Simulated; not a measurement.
Level of theory: DFT PBE, scalar-relativistic, plane waves, PAW. All cells share a 420 eV cutoff and Γ-centred k meshes spaced at most about 0.3 Å⁻¹ (about 0.25 or finer for metals, 2π included). No spin polarisation.

All energies are static (0 K, no zero-point motion).

Two relaxed structures of Pt₂Cl:

A.

```xyz
9
Lattice="8.1684 0.0000 0.0000 -4.0842 7.0740 0.0000 0.0000 0.0000 2.8650" Properties=species:S:1:pos:R:3 pbc="T T T"
Pt    3.6462    0.0000    0.0000
Pt    2.2611    3.9164    0.0000
Pt   -1.8231    3.1577    0.0000
Pt    5.9364    0.0000    1.4325
Pt    1.1160    1.9329    1.4325
Pt   -2.9682    5.1411    1.4325
Cl    0.0000    4.7160    0.0000
Cl    4.0842    2.3580    0.0000
Cl    0.0000    0.0000    1.4325
```

B.

```xyz
3
Lattice="2.8023 0.0000 0.0000 -1.4011 2.4269 0.0000 0.0000 0.0000 8.0248" Properties=species:S:1:pos:R:3 pbc="T T T"
Pt    0.0000    1.6179    4.7750
Pt    0.0000    0.0000    2.4493
Cl    0.0000    0.0000    0.1547
```

Problem. Which form is favoured at zero pressure, and by what margin per atom?

Solution. B is lower, by 220 meV/atom. A has space group P-62m (No. 189), 18.4 Å³/atom and no gap on its mesh; B has space group P3m1 (No. 156), 18.2 Å³/atom and no gap. Counting Cl atoms around Pt (those within 1.25 times the shortest such distance or 1.15 times the sum of covalent radii; a plus sign parts nearer from farther groups; the shortest distance is added where it is long for a bond; a slash parts the counts of unlike sites), A has Pt 1/2 and B has Pt 1/3+3 from 3.8 Å. Even the lower one lies +0.31 eV/atom against the reference forms of the elements (uncorrected), so neither is stable at this level. Both come from invented guesses. The lowest form computed isn't among them: it has space group P6/mmm (No. 191), 16.9 Å³/atom and lies 99 meV/atom below the best shown.

Weakly bound directions are ill-defined at this level, which has no dispersion term (P3m1), and this can change margins and order among such cells. Spin–orbit coupling, which can matter for Pt, is left out. In P-62m, P3m1 an odd number of electrons in the primitive cell allows no gap without spin; a larger cell or a magnetic state could open one. A magnetic state wasn't ruled out in cells without spin, among them P-62m, P3m1. Cells relaxed within their symmetry can be saddle points. Some candidate types were left out of the draw beforehand, so a known form may be missing.
